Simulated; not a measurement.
# CuO (F-43m): a series of runs

One crystal, CuO, is run at these levels: PBE; tasks: density of states, electric field gradients.

Everything below comes from runs of the program. Logs are shortened: lines on timing, memory, paths and dates and some standing lists are left out, and cuts for length are marked.

## 1. Starting point

The structure is cubic, space group F-43m (No. 216). Conventional cell: a = 4.655 Å, b = 4.655 Å, c = 4.655 Å, α = 90.00°, β = 90.00°, γ = 90.00°. Cu (site symmetry -43m) has 4 O at 2.02 Å as nearest neighbours. O (site symmetry -43m) has 4 Cu at 2.02 Å as nearest neighbours.

Measurements of this composition are mostly on another form, of space group No. 15.

## 2. Density of states, PBE

File input.yaml:

```yaml
crystal:
  lattice:
    - [0.0, 2.32725273, 2.32725273]
    - [2.32725273, 0.0, 2.32725273]
    - [2.32725273, 2.32725273, 0.0]
  atoms:
    - { symbol: Cu, position: [0.0, 0.0, 0.0] }
    - { symbol: O, position: [0.25, 0.25, 0.25] }
kpoints:
  mp_grid: { grid: [10, 10, 10] }
scf:
  occupations: { method: fermi_dirac, width: 0.05 }
hamiltonian:
  xc: pbe
  pseudopotentials: { kind: all_electron, datasets: crystal }
output:
  forces: true
  stress: true
  eigenvalues: true
  dos: { projected: false, de: 0.2, e_range: [-10, 10] }
```

Potentials or basis: all-electron PAW datasets made for the crystal.

Command:

```console
> dft run input.yaml --threads 1 --pin off --max-ram 3072MiB --backend cpu --events-out ev --progress --plain --runs-dir out
```

The program printed:

```text
Warning: RAYON_NUM_THREADS=1 ignored (pool sized by the plan → 1); use --threads N
hamiltonian.pseudopotentials.datasets: crystal makes datasets for this crystal and solves the spheres of its atoms anew in each pass: cutoff 440.0 eV, the density's 1760.0 eV; for an error of 0.50 meV an atom under PBE, 1.0 meV for the cell; an energy difference from a run of another recipe may be off by several times the error for the cell, under r2SCAN by more, where some 0.1 meV an atom stays at smaller errors; O in spheres of 0.926 Å, 6 of its electrons in bands; Cu in spheres of 1.085 Å, 11 of its electrons in bands, 8 on its site; only band paths and densities of states list, in semicore columns, the levels of the semicore shells that are solved separately: 3s of Cu, 3p of Cu
Engine: dft, x86_64-unknown-linux-gnu
Pseudopotentials: kind: all_electron
Pseudopotential: Cu, paw, valence charge 19, recommended cutoff 440 eV (normal), crystal/all_electron/pbe/scalar/gaussian/Cu, Koelling and Harmon's equation, gaussian nucleus
Pseudopotential: O, paw, valence charge 6, recommended cutoff 440 eV (normal), crystal/all_electron/pbe/scalar/gaussian/O, Koelling and Harmon's equation, gaussian nucleus
Functional definition: PBE
  parameter kappa = 0.804
  parameter beta = 0.06672455060314922
  exchange = pbe_x(kappa = kappa, mu = beta*pi^2/3)
  correlation = pbe_c(beta = beta)
Crystal: 2 atoms, lattice volume = 25.209 Å³
Basis set: ecut = 440 eV, 531 PW (Γ), exchange–correlation on 48×48×48 points (8 copies of the dense FFT grid, shifted against one another)
Bands: 13, of which v1, the nominal top of the filled ones, is band 9 counted from 1 (8 counted from 0)
Symmetry: 24 space group operations
Space group: F-43m (ITA 216), of the structure as read, at distance tolerance 2.9e-5 Å
k-points: 47 of 1000 (time reversal used)
Non-local potential: Cu, projectors of the file, l = 0: 1, l = 1: 1, l = 2: 2
Non-local potential: O, projectors of the file, l = 0: 1, l = 1: 2
PAW form: soft (Blöchl's): semilocal exchange-correlation on the pseudo side does not see the compensation charge
PAW one-centre angular grid: Cu, 590 points (default); XC on its mesh's 1847 points in the sphere
PAW one-centre angular grid: O, 110 points (default); XC on its mesh's 1919 points in the sphere
Initial density: superposition of atomic densities (neutral atoms: chi_scale 0, normalization atom)
Initial wavefunctions: pseudopotential atomic-orbital guess
Functional: x = pbe(κ = 0.804, μ = 0.2195149727645171), c = pbe(β = 0.06672455060314922)
iter 1 solved again at ethr=8.68e-2 eV; its pass at ethr=1.00e-1 eV (dr2=1.48e1 eV) is discarded
SCF iter   1: F=—  HF=-47083.986620 eV  |F-HF|=—  |Δ(HF+E_count)|=         —  Δρ=2.42e-1  dr2=1.50e1  ethr=8.68e-2  ⟨swp⟩=2.0  Hψ=3219  notcnv=0
preconditioner: auto → none  [metal: Δε(μ)=0.010 eV  Ē_g=12.911 eV  σ=0.050 eV  W_gap=0.05  n_scr=8 (ndim 8)  ℏωp=30.5 eV  f_vac=0.000  D(μ)=5.64/eV (n_scr^D=112)  sad-step TF]
SCF iter   2: F=—  HF=-47082.091076 eV  |F-HF|=—  |Δ(HF+E_count)|=    1.90e0  Δρ=1.32e-1  dr2=2.40e0  ethr=8.68e-2  ⟨swp⟩=3.0  Hψ=1455  notcnv=0
iter 3 solved again at ethr=8.95e-4 eV; its pass at ethr=1.41e-2 eV (dr2=1.52e-1 eV) is discarded
SCF iter   3: F=—  HF=-47081.023278 eV  |F-HF|=—  |Δ(HF+E_count)|=    1.07e0  Δρ=3.22e-2  dr2=1.53e-1  ethr=8.95e-4  ⟨swp⟩=2.0  Hψ=2660  notcnv=0
SCF iter   4: F=—  HF=-47080.985664 eV  |F-HF|=—  |Δ(HF+E_count)|=   3.76e-2  Δρ=2.05e-2  dr2=6.03e-2  ethr=8.95e-4  ⟨swp⟩=3.0  Hψ=1370  notcnv=0
SCF iter   5: F=—  HF=-47080.975329 eV  |F-HF|=—  |Δ(HF+E_count)|=   1.03e-2  Δρ=6.04e-3  dr2=7.51e-3  ethr=3.55e-4  ⟨swp⟩=2.0  Hψ=1506  notcnv=0
SCF iter   6: F=—  HF=-47080.975528 eV  |F-HF|=—  |Δ(HF+E_count)|=   1.99e-4  Δρ=2.45e-3  dr2=1.59e-3  ethr=4.42e-5  ⟨swp⟩=2.3  Hψ=1131  notcnv=0
SCF iter   7: F=—  HF=-47080.975277 eV  |F-HF|=—  |Δ(HF+E_count)|=   2.51e-4  Δρ=1.49e-4  dr2=4.74e-6  ethr=9.37e-6  ⟨swp⟩=2.0  Hψ=1320  notcnv=0
SCF iter   8: F=—  HF=-47080.975289 eV  |F-HF|=—  |Δ(HF+E_count)|=   1.19e-5  Δρ=4.25e-5  dr2=1.85e-7  ethr=2.79e-8  ⟨swp⟩=3.0  Hψ=1412  notcnv=0
SCF iter   9: F=-47080.975289 eV  HF=-47080.975289 eV  |F-HF|=0.00e0  |Δ(HF+E_count)|=   1.60e-7  Δρ=1.18e-5  dr2=1.63e-8  ethr=1.09e-9  ⟨swp⟩=2.9  Hψ=1082  notcnv=0
SCF 1 converged in 9 iterations: F = -47080.975288 eV  dr2 = 1.63e-8
  Residual-converged pass: ⟨swp⟩=3.1  Hψ=1339  notcnv=0  max |occ|·‖R‖ = 4.8e-6 eV (tolerance 5.3e-6 eV)  dr2=1.59e-8  dr2_onsite=2.13e-8  max |Δocc| = 4.3e-10
SCF converged after 9 iterations
Free energy (F): -47080.975288 eV
Harris-Foulkes:  -47080.975288 eV  (|F-HF|=0.00e0)
Internal energy: -47080.951648 eV  (E = F + TS)
E sigma→0 (E₀):  -47080.963468 eV
Entropy (-TS):   -0.023639 eV (-11.820 meV/atom)
Past the cutoff: the bands carry plane waves up to 1.75 times it, of which those up to 1.5 times it add -0.000170 eV an atom, each by itself; the spheres take 0.000176 eV an atom off the energy for waves past 1.75 times it
By the cutoff:   a pressure is off by up to 0.007 GPa (1.2 times the spheres' own share and the shells' term, over an atom's volume, and 0.004 GPa: a bound that held against runs at twice the plane waves)
Past the cutoffs: a stress includes 0.0021 GPa for waves and charges beyond them, in addition to the slope of what the spheres take
In the spheres:  the bands' charges fall short by 9.5e-7 e at most (sound up to 1e-3), those of shells solved beside the bands by 1.3e-7 e (sound up to 5e-4)
Fermi energy:    8.276598 eV
--- Per-component energies (eV) ---
  E_band       = 67.036478
  E_kinetic    = 295.383693
  E_local      = -4087.110302  (includes V_loc(G=0)·N_el)
  E_nonlocal   = 159.223303
  E_hartree    = 1963.402512
  E_xc         = -116.035345
  E_vxc        = -140.165551  (∫ρ·V_xc dr)
  E_paw        = -48755.951917  (= ΣΔE_a)
  E_vpaw       = -6645.631280  (= ΣTr[D̂ρ^β])
  E_ewald      = -3098.389916
  E_smearing   = -0.023639  (= −TS)
  E_closure    = 6558.526324  (closes the sum)
  Σ components = -47080.975288   (vs F -47080.975288, Δ=0.00e0)
  The terms above E_closure are by the made datasets' own strengths, without shells solved beside the bands.
--- Forces (eV/Å), atoms counted from 1 ---
  atom   1  Cu    -0.00000000    -0.00000000    -0.00000000
  atom   2  O      0.00000000     0.00000000    -0.00000000
  max |Σ_I F_I| component: 7.98e-17 eV/Å
--- Stress (GPa, compression-positive) ---
       -9.547789       0.000000       0.000000
        0.000000      -9.547789       0.000000
        0.000000       0.000000      -9.547789
  P = ⅓ Tr σ = -9.5478 GPa (-95.478 kbar)
  It holds what live shells' own plane waves past their cutoff add
--- Band table (eV; the first three rows and the last of 47) ---
  k-point 0: bands = ["-10.0323", "3.8929", "3.8929", "3.8929", "6.4570", "6.4570", "8.9951", "8.9951", "8.9951", "9.1169", "22.0722"]
  k-point 1: bands = ["-9.9829", "3.7438", "3.9202", "3.9202", "6.4487", "6.4487", "8.4946", "8.9374", "8.9374", "9.8167", "21.1937"]
  k-point 2: bands = ["-9.8513", "3.4206", "3.9890", "3.9890", "6.4401", "6.4401", "7.9248", "8.7786", "8.7786", "10.8807", "19.5130"]
  k-point 46: bands = ["-9.3253", "3.3253", "3.9378", "4.5284", "6.3204", "6.4218", "6.7583", "6.9491", "7.7110", "15.4917", "17.3422"]
```

dos.tsv:

```text
# E-E_F[eV]	g_bin_mean(E)[states/eV]	N(E)	semicore_g_bin_mean(E)[states/eV]	semicore_N(E)
# format = dft-dos/2
# fermi_ev = 8.276598
# fermi_mp_grid = 10 10 10
# fermi_mp_shift = 0 0 0
[... 4 lines left out ...]
-10.000000	0.000000e0	2.000000e0	0.000000e0	8.000000e0
-9.800000	0.000000e0	2.000000e0	0.000000e0	8.000000e0
-9.600000	0.000000e0	2.000000e0	0.000000e0	8.000000e0
-9.400000	0.000000e0	2.000000e0	0.000000e0	8.000000e0
-9.200000	0.000000e0	2.000000e0	0.000000e0	8.000000e0
-9.000000	0.000000e0	2.000000e0	0.000000e0	8.000000e0
[... 93 lines left out ...]
9.800000	4.320167e-1	2.150133e1	0.000000e0	8.000000e0
10.000000	3.834764e-1	2.158414e1	0.000000e0	8.000000e0
```

It took 22 s on 1 thread of Intel Xeon at 2.50GHz (Skylake/Cascade Lake), shared host; peak memory 0.51 GiB.

Results:

| Quantity | Value |
| --- | --- |
| Free energy | -47080.9753 eV |
| Pressure | -9.5 GPa |
| Band gap on the k mesh | none (metal or under the smearing width) |

States per cell in windows of 0.5 eV (zero at the Fermi level; states under -8 eV left out):
| from (eV) | total |
| --- | --- |
| -8.0 | 0.00 |
| -7.5 | 0.00 |
| -7.0 | 0.00 |
| -6.5 | 0.00 |
| -6.0 | 0.00 |
| -5.5 | 1.44 |
| -5.0 | 0.60 |
| -4.5 | 2.88 |
| -4.0 | 1.09 |
| -3.5 | 0.00 |
| -3.0 | 0.00 |
| -2.5 | 0.67 |
| -2.0 | 3.65 |
| -1.5 | 1.52 |
| -1.0 | 1.48 |
| -0.5 | 1.71 |
| 0.0 | 0.87 |
| 0.5 | 0.10 |
| 1.0 | 0.01 |
| 1.5 | 0.02 |
| 2.0 | 0.04 |
| 2.5 | 0.06 |
| 3.0 | 0.08 |
| 3.5 | 0.10 |
| 4.0 | 0.13 |
| 4.5 | 0.16 |
| 5.0 | 0.21 |
| 5.5 | 0.30 |
| 6.0 | 0.32 |
| 6.5 | 0.34 |
| 7.0 | 0.25 |
| 7.5 | 0.13 |

Caveat: the program warned that the printed levels may be off, so bands, gaps and densities of states are rough; an odd number of electrons without spin polarisation forces a metal; a magnetic or distorted state may lie lower; the run has no spin polarisation; semilocal functionals often make such compounds metallic where correlation or magnetic order opens a gap, which also shifts bond lengths.

## 3. Electric field gradients, PBE

input.yaml, as its differences from that of step 2:

```diff
@@ -19,2 +19,2 @@
   eigenvalues: true
-  dos: { projected: false, de: 0.2, e_range: [-10, 10] }
+  efg: {}
```

Potentials or basis: all-electron PAW datasets made for the crystal.

Command:

```console
> dft run input.yaml --threads 1 --pin off --max-ram 3072MiB --backend cpu --events-out ev --progress --plain --runs-dir out
```

The program printed:

```text
Warning: RAYON_NUM_THREADS=1 ignored (pool sized by the plan → 1); use --threads N
hamiltonian.pseudopotentials.datasets: crystal makes datasets for this crystal and solves the spheres of its atoms anew in each pass: cutoff 440.0 eV, the density's 1760.0 eV; for an error of 0.50 meV an atom under PBE, 1.0 meV for the cell; an energy difference from a run of another recipe may be off by several times the error for the cell, under r2SCAN by more, where some 0.1 meV an atom stays at smaller errors; O in spheres of 0.926 Å, 6 of its electrons in bands; Cu in spheres of 1.085 Å, 11 of its electrons in bands, 8 on its site; only band paths and densities of states list, in semicore columns, the levels of the semicore shells that are solved separately: 3s of Cu, 3p of Cu
[... 8 set-up lines as earlier in the session ...]
[... 59 lines left out ...]
  max |Σ_I F_I| component: 7.98e-17 eV/Å
--- Stress (GPa, compression-positive) ---
       -9.547789       0.000000       0.000000
        0.000000      -9.547789       0.000000
        0.000000       0.000000      -9.547789
  P = ⅓ Tr σ = -9.5478 GPa (-95.478 kbar)
  It holds what live shells' own plane waves past their cutoff add
--- PAW observables at the nuclei: V_zz in 10²¹ V/m², potentials from the cell's mean, atoms counted from 1 ---
  atom   1  Cu V_zz =    -0.000000   η = 0.0000   by run symmetry: forbidden
            electrostatic potential = -3754.013921 V   contact ρ = 147617.815530 e/Å³
  atom   2  O  V_zz =    -0.000000   η = 0.0000   by run symmetry: forbidden
            electrostatic potential = -621.969458 V   contact ρ = 2159.733862 e/Å³
--- Band table (eV; the first three rows and the last of 47) ---
  k-point 0: bands = ["-10.0323", "3.8929", "3.8929", "3.8929", "6.4570", "6.4570", "8.9951", "8.9951", "8.9951", "9.1169", "22.0722"]
  k-point 1: bands = ["-9.9829", "3.7438", "3.9202", "3.9202", "6.4487", "6.4487", "8.4946", "8.9374", "8.9374", "9.8167", "21.1937"]
  k-point 2: bands = ["-9.8513", "3.4206", "3.9890", "3.9890", "6.4401", "6.4401", "7.9248", "8.7786", "8.7786", "10.8807", "19.5130"]
  k-point 46: bands = ["-9.3253", "3.3253", "3.9378", "4.5284", "6.3204", "6.4218", "6.7583", "6.9491", "7.7110", "15.4917", "17.3422"]
```

It took 20 s on 1 thread of Intel Xeon at 2.50GHz (Skylake/Cascade Lake), shared host; peak memory 0.51 GiB.

Results:

```yaml
Free_energy: -47080.9753 eV
Pressure: -9.5 GPa
Band_gap_on_the_k_mesh: none (metal or under the smearing width)
```

Caveat: an odd number of electrons without spin polarisation forces a metal; a magnetic or distorted state may lie lower; the run has no spin polarisation; semilocal functionals often make such compounds metallic where correlation or magnetic order opens a gap, which also shifts bond lengths. With open d or f shells a metallic result of PBE can be an artefact of self-interaction; +U or a hybrid may open a gap.

## 4. Density of states, PBE

input.yaml, as its differences from that of step 3:

```diff
@@ -19,2 +19,4 @@
   eigenvalues: true
-  efg: {}
+  dos: { projected: false, de: 0.1, e_range: [-10, 6] }
+  elf: true
+  volumetric_format: npy
```

Command:

```console
> dft run input.yaml --threads 1 --pin off --max-ram 3072MiB --backend cpu --events-out ev --progress --plain --runs-dir out
```

It took 23 s on 1 thread of Intel Xeon at 2.50GHz (Skylake/Cascade Lake), shared host; peak memory 0.51 GiB.

Results (log left out):

- Free energy: -47080.9753 eV
- Pressure: -9.5 GPa
- Band gap on the k mesh: none (metal or under the smearing width)

Levels at points of the mesh, in eV from the Fermi level:
```tsv
k point	band 5	band 6	band 7	band 8	band 9	band 10	band 11
(0.00, 0.00, 0.00)	-1.82	-1.82	0.72	0.72	0.72	0.84	13.80
(0.00, 0.00, -0.50)	-1.72	-1.72	-1.64	-0.01	-0.01	5.77	7.59
(0.00, -0.50, -0.50)	-2.02	-1.62	-1.27	-1.01	-1.01	5.74	9.16
```

States per cell in windows of 1 eV (zero at the Fermi level; states under -8 eV left out):
| from (eV) | total |
| --- | --- |
| -8.0 | 0.00 |
| -7.0 | 0.00 |
| -6.0 | 1.33 |
| -5.0 | 3.36 |
| -4.0 | 1.32 |
| -3.0 | 0.09 |
| -2.0 | 5.59 |
| -1.0 | 3.22 |
| 0.0 | 1.09 |
| 1.0 | 0.02 |
| 2.0 | 0.09 |
| 3.0 | 0.17 |
| 4.0 | 0.28 |
| 5.0 | 0.49 |

Caveat: the program warned that the printed levels may be off, so bands, gaps and densities of states are rough; an odd number of electrons without spin polarisation forces a metal; a magnetic or distorted state may lie lower; the run has no spin polarisation; semilocal functionals often make such compounds metallic where correlation or magnetic order opens a gap, which also shifts bond lengths.
